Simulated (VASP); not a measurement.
**From VASP inputs to the unnamed code: AlInAs$_{2}$ (strained ordered alloy on zincblende lattice)**

INCAR

```
ENCUT = 520
EDIFF = 1E-7
SIGMA = 0.02
IBRION = -1
NBANDS = 21
LREAL = .FALSE.
ISMEAR = -1
LCHARG = .TRUE.
GGA = PE
NELM = 120
LASPH = .TRUE.
ISIF = 2
PREC = Accurate
NSW = 0
LELF = .TRUE.
LWAVE = .FALSE.
```

KPOINTS

```
KPOINTS created by Atomic Simulation Environment
0
Gamma
6 6 4
0 0 0
```

KPOINTS_OPT

```
special points
6
Reciprocal
0.0000000000 0.0000000000 0.0000000000 1
0.0000000000 0.5000000000 0.0000000000 1
0.5000000000 0.5000000000 0.0000000000 1
0.0000000000 0.0000000000 0.5000000000 1
0.0000000000 0.5000000000 0.5000000000 1
0.5000000000 0.5000000000 0.5000000000 1
```

POSCAR

```
Al As In
 1.0000000000000000
     4.1745248068000000    0.0000000000000000    0.0000000000000000
     0.0000000000000000    4.1607941859000004    0.0000000000000000
     0.0000000000000000    0.0000000000000000    5.8893366299999999
 Al  As  In
   1   2   1
Cartesian
 -0.0000000000000000  0.0000000000000000 -0.0012877109206303
  0.0000000000000000  2.0803970929500002  1.3472833507204010
  2.0872624034000000  0.0000000000000000  4.5450195093767851
  2.0872624034000000  2.0803970929500002  2.9429897958234457
```

VASP ran with the recommended PBE PAW datasets (26 valence electrons in the cell).

Write an unnamed-code input for this cell and level of theory.



```yaml
crystal:
  lattice:
    - [4.1745248068, 0.0, 0.0]
    - [0.0, 4.1607941859, 0.0]
    - [0.0, 0.0, 5.88933663]
  atoms:
    - { symbol: Al, position: [0.0, 0.0, -0.0002186513] }
    - { symbol: As, position: [0.0, 0.5, 0.2287665717] }
    - { symbol: In, position: [0.5, 0.5, 0.4997149901] }
    - { symbol: As, position: [0.5, 0.0, 0.7717370894] }
kpoints:
  mp_grid: { grid: [6, 6, 4] }
  band_path:
    path:
      - [0.0, 0.0, 0.0]
      - [0.0, 0.5, 0.0]
      - [0.5, 0.5, 0.0]
      - [0.0, 0.0, 0.5]
      - [0.0, 0.5, 0.5]
      - [0.5, 0.5, 0.5]
    npoints: 1
hamiltonian:
  xc: pbe
scf:
  occupations: { method: fermi_dirac, width: 0.02 }
  n_extra_bands: 5
output:
  forces: true
  stress: true
  eigenvalues: true
```

Other inputs would serve too.

```tsv
	VASP	unnamed code
gap between bands v and c	0.65 eV	0.65 eV
least direct gap	0.65 eV	0.65 eV
pressure	1.8 GPa	1.7 GPa
largest force	0.05 eV/Å	0.05 eV/Å
```

Each program uses its own PAW datasets. VASP's cell holds 26 valence electrons and the unnamed code's 46. The unnamed code's stress includes a Pulay correction; VASP's doesn't.

Cost: the PBE single point behind this (4 atoms in its input) took 99 s (wall time) on one MPI rank of Intel Xeon Platinum 8488C. The command was `mpirun -np 1 vasp_std`. The host was shared with other jobs, which can slow a run.
